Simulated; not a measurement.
## WC-type ThP

Level of theory: DFT, PBE, scalar-relativistic, no spin polarisation; plane waves to 420 eV with PAW datasets, Γ-centred 10×10×10 mesh, 0.05 eV Gaussian smearing; PAW files: the program's generated set soft_2.

```
Th P
1.0
     3.95100    0.00000    0.00000
    -1.97550    3.42166    0.00000
     0.00000    0.00000    3.75763
Th P
1 1
Cartesian
  0.0000 0.0000 0.0000
  1.9755 1.1406 1.8788
```

This is a trial structure; measured cells of the compound in the Crystallography Open Database are in space group Fm-3m (rock salt).

The cell is relaxed to zero pressure at this level.

The cell has space group P-6m2 (read at 0.01 Å). In it the stress is -0.03, -0.03, 0.07, 0.00, 0.00, 0.00 GPa, so the shape isn't fully relaxed, and the largest force component 0.000 eV/Å. Each change below starts from this cell, without further relaxation. Stress is in GPa, positive in compression, in the order xx, yy, zz, yz, xz, xy; energies are counted from the cell above and are free energies with the smearing's entropy, which match forces and stress in a metal.

Problem. What happens when atom 2 (P) is moved by 0.20 Å along y?

Solution. The energy changes by 118.7 meV per cell, and the force on it along the shift is -1.259 eV/Å (−F/u = 6.30 eV/Å²). Stress: -2.13, 3.65, 1.98, 0.00, 0.00, 0.00.
```tsv
atom	Fx (eV/Å)	Fy	Fz
Th1	0.000	1.259	0.000
P2	0.000	-1.259	0.000
```
In a harmonic crystal the energy would rise by −½F·u = ½ × 6.30 × 0.20² eV = 125.9 meV, close to the run's value; the rest is anharmonic or numerical.

Problem. One atom was moved along a Cartesian axis, and these forces appeared. Which atom, and about how far?
```tsv
atom	Fx (eV/Å)	Fy	Fz
Th1	-1.073	-0.188	0.000
P2	1.073	0.188	0.000
```

Solution. Atom 1 (Th) is moved by 0.20 Å along x; the energy changes by 106.3 meV per cell. Moving the other atom the opposite way is the same thing.

Problem. A single strain component, atoms carried along, gave the stress -0.03, -0.03, 0.09, 0.00, -0.46, 0.00. Which component, and about how large?

Solution. An engineering strain of 1 % in xz; the energy changes by 0.7 meV per cell.

Problem. A single strain component, atoms carried along, gave the stress 0.00, 0.00, 0.13, 0.00, -0.92, 0.00. Which component, and about how large?

Solution. An engineering strain of 2 % in xz; the energy changes by 2.9 meV per cell.

Problem. All atoms and the cell are disturbed at random:
```xyz
2
Lattice="3.9704 -0.0369 0.0415 -2.0172 3.4239 -0.0006 0.0394 0.0221 3.7621" Properties=species:S:1:pos:R:3 pbc="T T T"
Th   -0.0010    0.1163    0.0467
P     1.9952    1.0114    1.8618
```
Give the energy change, the stress and the forces.

Solution. 150.8 meV per cell; stress 3.48, -1.51, 2.01, 0.60, -1.38, 0.71 GPa.
| atom | Fx (eV/Å) | Fy | Fz |
| --- | --- | --- | --- |
| Th1 | -0.039 | -0.973 | -0.613 |
| P2 | 0.039 | 0.973 | 0.613 |

Problem. All atoms and the cell are disturbed at random:
```xyz
2
Lattice="3.9659 -0.0110 0.0131 -1.9925 3.4274 -0.0023 0.0125 0.0047 3.7523" Properties=species:S:1:pos:R:3 pbc="T T T"
Th    0.0350    0.0125   -0.0051
P     1.9509    1.1250    1.8893
```
Give the energy change, the stress and the forces.

Solution. 17.7 meV per cell; stress 0.03, -0.42, 0.39, -0.17, -0.39, 1.22 GPa.
| atom | Fx (eV/Å) | Fy | Fz |
| --- | --- | --- | --- |
| Th1 | -0.408 | -0.142 | 0.084 |
| P2 | 0.408 | 0.142 | -0.084 |

No spin–orbit coupling, a notable omission for heavy elements. The cell is a metal with an odd number of electrons, and spin polarisation wasn't tried.

Timing: 7 timed runs behind this (PBE single point; inputs of 2 atoms) needed 7.7 to 17 s of wall time each (median 8.8 s), on 2 threads of Arm Neoverse V2. Launch command: `dft run input.yaml --threads 2 --pin off --max-ram 3072MiB --backend cpu --events-out ev --progress --plain --runs-dir out`. The hosts were shared, and the program was a development build.
